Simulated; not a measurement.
BaO: relaxed-ion elastic tensor

Method: DFT PBE, scalar-relativistic, plane waves, PAW. Cutoff 420 eV, 12×12×2 k-points (Γ-centred), fixed occupations. No spin polarisation.

The cell, relaxed at this level:
```
CELL_PARAMETERS angstrom
3.89475 0.00000 0.00000
-1.94738 3.37296 0.00000
0.00000 0.00000 19.56858
ATOMIC_POSITIONS crystal
Ba 0.66667 0.33333 0.91702
Ba 0.33333 0.66667 0.41702
Ba 0.33333 0.66667 0.08298
Ba 0.66667 0.33333 0.58298
Ba 0.00000 0.00000 0.25000
Ba 0.00000 0.00000 0.75000
O 0.66667 0.33333 0.33454
O 0.33333 0.66667 0.83454
O 0.33333 0.66667 0.66546
O 0.66667 0.33333 0.16546
O 0.00000 0.00000 0.00000
O 0.00000 0.00000 0.50000
```

The structure comes from a generated guess, relaxed at this level; another structure or a mixture of phases may lie lower. Spin–orbit coupling is left out, which matters for heavy elements.

Task: Give the relaxed-ion elastic constants (GPa, Voigt order xx yy zz yz xz xy, on the Cartesian axes of the cell above).

Result:
C11 = 109.1, C12 = 51.0, C13 = 40.6, C22 = 109.1, C23 = 40.6, C33 = 131.7, C44 = 22.2, C55 = 22.2, C66 = 29.0 GPa; the others vanish.

Task: Is the crystal stable against homogeneous strain?

Result: Yes: the least eigenvalue of the tensor is 22.3 GPa.

Task: And the moduli of a polycrystal (Hill averages)?

Result: B = 68 GPa, G = 28 GPa, E = 75 GPa, ν = 0.32.

Run time: a run of the PBE elastic-constant calculation behind this (12 atoms in its input) took 14 min (wall time) on 4 threads of Arm Neoverse V1, with a peak memory of 1.9 GiB. Command: `dft run input.yaml --threads 4 --pin off --max-ram 8192MiB --backend cpu --events-out ev --progress --plain --runs-dir out`. The host was shared, and the program was a development build.
